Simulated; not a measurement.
# Ga2SbP: short molecular dynamics of a 16-atom cell, part 2 of 2

Aim: follow the atoms of Ga2SbP (ordering on wurtzite) in time, from their lattice sites. Runs: PBE, 30 steps of 3 fs at constant energy, with velocities drawn for 200 K; PBEsol, 20 steps of 3 fs under a Langevin thermostat at 1700 K. The cell is a 2×2×1 supercell of the structure relaxed with r2SCAN.

Plane waves. Earlier steps stand in the parts before.

### Step 7. Positions and forces

Extended XYZ, with forces in eV/Å:

```xyz
16
Lattice="8.171 0.000 0.000 -4.086 7.076 0.000 0.000 0.000 6.757" Properties=species:S:1:pos:R:3:forces:R:3 pbc="T T T" time_fs=9.0 T=1391 dE=0.4757
P     1.993    1.260   -0.109    0.333   -0.448    1.924
Sb   -0.008    2.371    3.337    0.545    0.047   -0.072
Ga    2.080    1.138    4.445   -0.335    0.237   -1.613
Ga   -0.064    2.360    0.649    0.767    0.482    0.369
P    -0.014    4.736   -0.030    0.112   -0.033    0.444
Sb   -2.048    5.893    3.318   -0.205    0.009    0.161
Ga   -0.015    4.760    4.406   -0.131   -0.384   -0.302
Ga   -2.030    5.868    0.662   -0.376    0.427   -0.135
P     6.222    1.203    0.024   -1.310   -0.349   -0.655
Sb    4.102    2.327    3.342   -0.392    0.103    0.188
Ga    6.135    1.149    4.317    0.271    0.805    0.985
Ga    4.077    2.404    0.733    0.024   -0.390   -0.441
P     3.992    4.712    0.047    0.840    0.047   -0.223
Sb    2.022    5.934    3.432    0.449   -1.082   -0.685
Ga    4.101    4.665    4.423   -0.175    0.286   -0.091
Ga    2.060    5.907    0.741   -0.416    0.242    0.147
16
Lattice="8.171 0.000 0.000 -4.086 7.076 0.000 0.000 0.000 6.757" Properties=species:S:1:pos:R:3:forces:R:3 pbc="T T T" time_fs=21.0 T=900 dE=1.5763
P     1.916    1.312   -0.158    0.638   -0.564    2.998
Sb    0.005    2.368    3.325    0.732    0.308   -0.278
Ga    2.112    1.088    4.484   -0.370    0.335   -2.684
Ga   -0.139    2.353    0.560    1.712    1.232    1.068
P    -0.051    4.760   -0.047    0.420   -0.171    0.690
Sb   -2.064    5.893    3.281   -0.465   -0.097    0.250
Ga   -0.055    4.816    4.422    0.039   -0.751   -0.662
Ga   -2.045    5.822    0.616   -0.665    0.761    0.024
P     6.257    1.221    0.000   -2.513   -0.936   -1.026
Sb    4.112    2.298    3.330   -0.646    0.283    0.366
Ga    6.146    1.123    4.251    0.499    2.222    1.621
Ga    4.081    2.447    0.744   -0.109   -1.026   -0.458
P     3.931    4.675    0.106    1.361    0.375   -0.493
Sb    2.019    5.985    3.512    0.672   -2.887   -1.403
Ga    4.131    4.611    4.505   -0.349    0.490   -0.538
Ga    2.098    5.932    0.753   -0.956    0.424    0.525
16
Lattice="8.171 0.000 0.000 -4.086 7.076 0.000 0.000 0.000 6.757" Properties=species:S:1:pos:R:3:forces:R:3 pbc="T T T" time_fs=30.0 T=944 dE=1.6963
P     1.869    1.320   -0.088    1.121   -0.819    1.293
Sb    0.035    2.358    3.299    0.671    0.563   -0.302
Ga    2.128    1.065    4.461   -0.573    0.505   -1.238
Ga   -0.159    2.358    0.500    1.038    1.024    1.177
P    -0.080    4.768   -0.028    0.529   -0.205    0.537
Sb   -2.085    5.893    3.247   -0.543   -0.318    0.506
Ga   -0.092    4.838    4.437    0.194   -0.824   -0.783
Ga   -2.075    5.806    0.600   -0.663    0.869    0.072
P     6.220    1.189   -0.093   -2.020   -0.399   -0.489
Sb    4.110    2.273    3.314   -0.613    0.710    0.432
Ga    6.162    1.143    4.198    0.549    2.550    1.582
Ga    4.087    2.491    0.734   -0.124   -1.849   -0.236
P     3.933    4.643    0.128    0.987    1.200   -0.320
Sb    2.025    6.002    3.566    0.591   -3.517   -1.605
Ga    4.143    4.602    4.582   -0.310    0.320   -1.255
Ga    2.087    5.960    0.761   -0.835    0.190    0.629
16
Lattice="8.171 0.000 0.000 -4.086 7.076 0.000 0.000 0.000 6.757" Properties=species:S:1:pos:R:3:forces:R:3 pbc="T T T" time_fs=39.0 T=1085 dE=1.6367
P     1.838    1.342   -0.027    1.463   -1.057    0.116
Sb    0.086    2.351    3.261    0.412    0.773   -0.135
Ga    2.141    1.061    4.422   -0.698    0.529   -0.156
Ga   -0.167    2.381    0.486   -0.023    0.452    0.888
P    -0.088    4.767    0.008    0.294   -0.003    0.155
Sb   -2.114    5.902    3.207   -0.554   -0.545    0.914
Ga   -0.123    4.863    4.439    0.222   -0.884   -0.603
Ga   -2.130    5.803    0.593   -0.248    0.884   -0.075
P     6.146    1.128   -0.188   -0.961    0.619    0.327
Sb    4.117    2.263    3.314   -0.645    1.041    0.221
Ga    6.180    1.199    4.166    0.725    1.588    1.112
Ga    4.096    2.517    0.716   -0.173   -2.255   -0.034
P     3.932    4.650    0.144    0.583    1.491    0.017
Sb    2.032    5.990    3.599    0.548   -2.712   -1.390
Ga    4.141    4.596    4.651   -0.188    0.263   -1.953
Ga    2.073    6.003    0.798   -0.758   -0.183    0.595
16
Lattice="8.171 0.000 0.000 -4.086 7.076 0.000 0.000 0.000 6.757" Properties=species:S:1:pos:R:3:forces:R:3 pbc="T T T" time_fs=51.0 T=1130 dE=1.6400
P     1.825    1.336    0.057    1.430   -0.948   -0.720
Sb    0.168    2.385    3.206    0.068    0.743    0.220
Ga    2.156    1.049    4.392   -0.665    0.581    0.560
Ga   -0.189    2.416    0.469   -0.508   -0.043    0.558
P    -0.084    4.795    0.104    0.089    0.097   -0.651
Sb   -2.185    5.907    3.178   -0.263   -0.731    1.311
Ga   -0.138    4.897    4.443   -0.095   -0.843   -0.153
Ga   -2.178    5.823    0.594    0.349    0.990   -0.147
P     6.043    1.064   -0.281   -0.228    1.465    1.206
Sb    4.142    2.256    3.312   -0.863    1.195    0.146
Ga    6.225    1.311    4.163    1.075    0.086    0.370
Ga    4.097    2.533    0.714   -0.232   -1.962   -0.156
P     3.973    4.711    0.163   -0.143    0.991    0.044
Sb    2.024    5.969    3.621    0.581   -1.020   -1.025
Ga    4.114    4.614    4.668   -0.119    0.090   -1.958
Ga    2.048    6.075    0.869   -0.474   -0.691    0.393
16
Lattice="8.171 0.000 0.000 -4.086 7.076 0.000 0.000 0.000 6.757" Properties=species:S:1:pos:R:3:forces:R:3 pbc="T T T" time_fs=60.0 T=1271 dE=1.7294
P     1.819    1.303    0.112    1.213   -0.611   -1.083
Sb    0.216    2.399    3.176    0.006    0.860    0.360
Ga    2.145    1.044    4.365   -0.329    0.630    0.860
Ga   -0.204    2.443    0.462   -0.599   -0.254    0.372
P    -0.089    4.842    0.168    0.098   -0.137   -0.939
Sb   -2.254    5.901    3.187    0.270   -0.753    1.195
Ga   -0.137    4.899    4.472   -0.387   -0.675   -0.128
Ga   -2.197    5.845    0.587    0.668    1.101    0.059
P     5.953    1.014   -0.308    0.095    1.861    1.279
Sb    4.179    2.265    3.316   -1.205    1.040   -0.002
Ga    6.277    1.390    4.167    1.052   -0.763    0.299
Ga    4.074    2.530    0.688   -0.207   -1.597   -0.077
P     4.000    4.767    0.184   -0.691    0.356   -0.442
Sb    2.021    5.944    3.626    0.421   -0.052   -0.765
Ga    4.094    4.640    4.636   -0.162   -0.117   -1.177
Ga    2.019    6.111    0.930   -0.244   -0.889    0.190
```

### Step 8. What came out

The summary covers parts 1 to 2.

| quantity | value |
| --- | --- |
| run 1: length | 30 steps of 3 fs |
| run 1: temperature, first and last step | 200 and 105 K |
| run 1: temperature, second half | mean 103 K, from 93 to 115 K |
| run 1: potential energy, second half | +12 meV/atom from this run's first step |
| run 1: largest change of the total energy | 0.08 meV/atom |
| run 1: mean square displacement, second half | Sb 0.008, Ga 0.007, P 0.006 Å² |
| run 2: length | 20 steps of 3 fs |
| run 2: temperature, first and last step | 1594 and 1271 K |
| run 2: temperature, second half | mean 1122 K, from 944 to 1271 K |
| run 2: potential energy, second half | +104 meV/atom from this run's first step |
| run 2: mean square displacement, second half | Ga 0.049, P 0.049, Sb 0.041 Å² |

In words: Run 1: The temperature starts at 200 K and averages 103 K in the second half, where it ranges from 93 to 115 K. About half is expected from a start at a minimum: kinetic energy passes into potential energy until both shares match. The total energy strays from its start by at most 0.08 meV/atom, 0.6 % of the mean kinetic energy, so a step of 3 fs is short enough over this time. The farthest move is 0.15 Å, against a mean nearest distance of 2.4 Å at the start: no atom has changed site so far. Run 2: Against a set 1700 K the second half averages 1122 K, going from 944 to 1271 K over that half; 104 meV/atom has gone into potential energy, and a thermostat that acts over some 100 fs has not made it up in 60 fs. No atom gets farther than 0.39 Å from its start, with the drift of the whole removed, against a typical distance of 2.4 Å between sites at the start. 90 fs on 16 atoms is far too short and small for converged averages.

Wall time of the runs with 16 atoms in the input: PBE dynamics run, 7 min; PBEsol dynamics run, 7.3 min. They ran on 4 threads of Arm Neoverse N1. Launch command: `dft run input.yaml --threads 4 --pin off --max-ram 3686MiB --backend cpu --events-out ev --progress --plain --runs-dir out`. Each time covers all that its run computed. The hosts were shared, so the times are rough. The program was a development build.
